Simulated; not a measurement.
An input:

```yaml
crystal:
  lattice:
    - [-2.1429267327, 2.4936477157, 1.3109343047]
    - [2.4936477157, -2.1429267327, 1.3109343047]
    - [2.498777811, 2.498777811, -0.668588182]
  atoms:
    - { symbol: Pt, position: [0.0147521974, 0.9852478026, 1.0] }
    - { symbol: Pt, position: [0.7352478026, 0.2647521974, 0.5] }
hamiltonian:
  xc: r2scan
  pseudopotentials:
    kind: paw
    paw:
      Pt: "pseudopotentials/Pt.paw"
basis:
  ecutwfc: 500
  fft_grid_basis: typed
kpoints:
  mp_grid: { grid: [14, 14, 10], shift: [0, 0, 0] }
magnetization:
  spin_polarized: false
scf:
  occupations: { method: fermi_dirac, width: 0.1 }
  lower_state_search: "off"
output:
  stress: true
```

Output

```
Warning: 4 symmetry operations that the atoms keep within the bar at which the run's group was sought (crystal.symmetry.tolerance 1.0e-5, or twice it) were not taken beside the 4 unitary ones that the detection took (of a slab, those that keep its plane). If the more symmetric cell is meant, write the vectors of crystal.lattice to more decimals, or, with the positions in fractional coordinates, give it by lengths and angles (which lays the cell in the standard orientation, to which the deck's other Cartesian keys then refer), with the lengths that are meant to be equal typed equal, the angles likewise, and each angle that the symmetry fixes typed at its exact value (of a frozen-density pass: in the run whose state it reads). The detection then takes those 4 too, where the atoms keep them as a group. The lattice (crystal.lattice as typed, or as saved on a frozen-density pass laid at its state's geometry) misses each of them by more than the tolerance, the farthest off changing a squared length by the fraction 4.2e-5. The run does not impose them: its cell is that one, or, where this deck is also told that its lattice was moved onto its group, that cell laid onto the operations that were taken. If the cell is strained on purpose, what lies past the tolerance is rightly left out.
Engine: dft, x86_64-unknown-linux-gnu
Pseudopotentials: kind: paw
Pseudopotential: Pt, paw, valence charge 18, recommended cutoff 500 eV (meta_gga) 
Functional definition: r2SCAN
  parameter k0 = 0.174
  parameter k1 = 0.065
  parameter a1 = 4.9479
  exchange = r2scan_x(k0 = k0, k1 = k1, a1 = a1)
  correlation = r2scan_c
Crystal: 2 atoms, lattice volume = 31.464 Å³
Basis set: ecut = 500 eV, 807 PW (Γ), exchange–correlation on 108×108×108 points (64 copies of the dense FFT grid, shifted against one another)
Bands: 22, of which v1, the nominal top of the filled ones, is band 18 counted from 1 (17 counted from 0)
Symmetry: 4 space group operations
Space group: C2/c (ITA 15), of the structure as read, at distance tolerance 3.2e-5 Å
k-points: 534 of 1960
Non-local potential: Pt, projectors of the file, l = 0: 3, l = 1: 2, l = 2: 2, l = 3: 1
PAW form: soft (Blöchl's): semilocal exchange-correlation on the pseudo side does not see the compensation charge
PAW frozen core: Pt, regenerated for the run's functional (the file was generated under x = pbe(κ = 0.804, μ = 0.2195149727645171), c = pbe(β = 0.06672455060314922))
PAW one-centre angular grid: Pt, 590 points (default); XC on 160 Gauss nodes
Initial density: superposition of atomic densities (neutral atoms: chi_scale 0, normalization atom), corrected by the library's trained network
Initial wavefunctions: pseudopotential atomic-orbital guess
Functional: x = r2scan, c = r2scan; τ floored in thin density (d = 2e-4 eV/Å³)
SCF iter   1: F=-25073.304275 eV  HF=-25073.296921 eV  |F-HF|=7.35e-3  |Δ(HF+E_count)|=         —  Δρ=1.49e-2  dr2=4.65e-2  dr2_τ=4.34e-2  ethr=1.77e-3  ⟨swp⟩=5.5  Hψ=51662  notcnv=0
SCF iter   2: F=-25073.321774 eV  HF=-25073.322593 eV  |F-HF|=8.19e-4  |Δ(HF+E_count)|=   2.57e-2  Δρ=7.91e-3  dr2=1.16e-2  dr2_τ=1.27e-3  ethr=1.29e-4  ⟨swp⟩=2.2  Hψ=24246  notcnv=0
SCF iter   3: F=-25073.324596 eV  HF=-25073.324362 eV  |F-HF|=2.34e-4  |Δ(HF+E_count)|=   1.77e-3  Δρ=1.93e-3  dr2=8.21e-4  dr2_τ=4.83e-5  ethr=3.22e-5  ⟨swp⟩=2.0  Hψ=18344  notcnv=0
SCF iter   4: F=-25073.324692 eV  HF=-25073.324663 eV  |F-HF|=2.97e-5  |Δ(HF+E_count)|=   3.00e-4  Δρ=4.45e-4  dr2=3.98e-5  dr2_τ=2.76e-6  ethr=2.28e-6  ⟨swp⟩=2.1  Hψ=18199  notcnv=0
SCF iter   5: F=-25073.324699 eV  HF=-25073.324698 eV  |F-HF|=9.89e-7  |Δ(HF+E_count)|=   3.50e-5  Δρ=9.60e-5  dr2=1.98e-6  dr2_τ=1.55e-7  ethr=1.11e-7  ⟨swp⟩=2.1  Hψ=17899  notcnv=0
SCF iter   6: F=-25073.324699 eV  HF=-25073.324699 eV  |F-HF|=5.57e-8  |Δ(HF+E_count)|=   1.58e-6  Δρ=2.00e-5  dr2=8.28e-8  dr2_τ=1.55e-8  ethr=2.78e-10  ⟨swp⟩=3.0  Hψ=50670  notcnv=0
SCF 1 converged in 6 iterations: F = -25073.324699 eV  dr2 = 8.28e-8
SCF converged after 6 iterations
Free energy (F): -25073.324699 eV
Harris-Foulkes:  -25073.324699 eV  (|F-HF|=5.57e-8)
Internal energy: -25073.262777 eV  (E = F + TS)
E sigma→0 (E₀):  -25073.293738 eV
Entropy (-TS):   -0.061922 eV (-30.961 meV/atom)
Fermi energy:    22.085074 eV
--- Per-component energies (eV) ---
  E_band       = -338.842311
  E_kinetic    = 1279.032587
  E_local      = -3149.804303  (includes V_loc(G=0)·N_el)
  E_nonlocal   = 403.625208
  E_hartree    = 1179.301431
  E_xc         = -501.558569
  E_vxc        = -676.818965  (∫ρ·V_xc dr)
  E_paw        = -18960.243925  (= ΣΔE_a)
  E_vpaw       = -596.664488  (= ΣTr[D̂ρ^β])
  E_aug_tail   = 0.000291  (compensation charges beyond the density's cutoff)
  E_vtau       = 43.171059  (kinetic-family band-sum trace: ∫τ·v_τ [+ j·A + Jᵃ·Aᵃ] dr)
  E_ewald      = -5323.152509
  E_core_change = -0.462989  (= ΣΔE_core)
  E_smearing   = -0.061922  (= −TS)
  E_closure    = -0.000000  (closes the sum)
  Σ components = -25073.324699   (vs F -25073.324699, Δ=0.00e0)
--- Stress (GPa, compression-positive) ---
       10.796641       0.660139      -0.048322
        0.660139      10.796641      -0.048322
       -0.048322      -0.048322      11.100783
  P = ⅓ Tr σ = 10.8980 GPa (108.980 kbar)
```

Command:

```sh
dft run input.yaml --threads 1 --pin off --max-ram 3584MiB --backend cpu --events-out ev --progress --plain --runs-dir out
```

On 1 thread of Intel(R) Xeon(R) Platinum 8259CL CPU @ 2.50GHz (Skylake/Cascade Lake) (shared host) this took about 49 s of wall time and 49 s of CPU time.
